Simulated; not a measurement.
Theory: DFT PBE, scalar-relativistic, plane waves, PAW. Settings: cutoff 420 eV, Γ-centred meshes spaced at most about 0.3 Å⁻¹, and about 0.25 Å⁻¹ or finer for metals (2π included), Gaussian smearing. No spin polarisation.

Temperature and zero-point effects are left out.

Compare these two cells of MgZr₂O₃, each relaxed at this level.

A.

```
Mg Zr O
1.0
     2.99961    0.00000    0.00000
    -1.49981    2.59774    0.00000
     0.00000    0.00000    8.69754
Mg Zr O
1 2 3
Direct
  0.00000 0.00000 0.50000
  0.33333 0.66667 0.17892
  0.66667 0.33333 0.82108
  0.33333 0.66667 0.63692
  0.66667 0.33333 0.36307
  0.00000 0.00000 0.00000
```

B.

```
Mg Zr O
1.0
     3.18759    0.00000    0.00000
    -1.59379    2.76053    0.00000
     0.00000    0.00000    9.36131
Mg Zr O
1 2 3
Cartesian
  0.0000 0.0000 4.6807
  1.5938 0.9202 7.9384
  0.0000 1.8404 1.4229
  0.0000 0.0000 6.7670
  0.0000 0.0000 0.0000
  0.0000 0.0000 2.5943
```

Question: Which is lower in energy, and by how much?

Answer: A is lower, by 80 meV/atom. A has Mg and Zr ordered on rock salt sites, space group P-3m1 (No. 164), 11.3 Å³/atom and no gap on its mesh; B has space group P-3m1 (No. 164), 13.7 Å³/atom and no gap. Counting O atoms around Mg and Zr (those within 1.25 times the shortest such distance or 1.15 times the sum of covalent radii), A has Mg 6, Zr 6 and B has Mg 2, Zr 6. The denser one is the lower, and pressure would at first widen the difference. In A, Mg is surrounded by 6 O at 2.10 Å, 6 Mg at 3.00 Å and 6 Zr at 3.29 Å; around Zr lie 6 O at 2.33–2.36 Å, 6 Zr at 3.00 Å and 3 Mg at 3.29 Å; O on a site of symmetry 3m is surrounded by 3 Mg at 2.10 Å and 3 Zr at 2.36 Å; 1 more site not described. In B, Mg is surrounded by 2 O at 2.09 Å; Zr is surrounded by 3 O at 2.18 Å, 3 O at 2.33 Å and 6 Zr at 3.19 Å; O on a site of symmetry 3m has 1 Mg at 2.09 Å, 3 Zr at 2.18 Å and 1 O at 2.59 Å; 1 more site not described. Both come from invented guesses.

Cells relaxed within their symmetry can be saddle points.
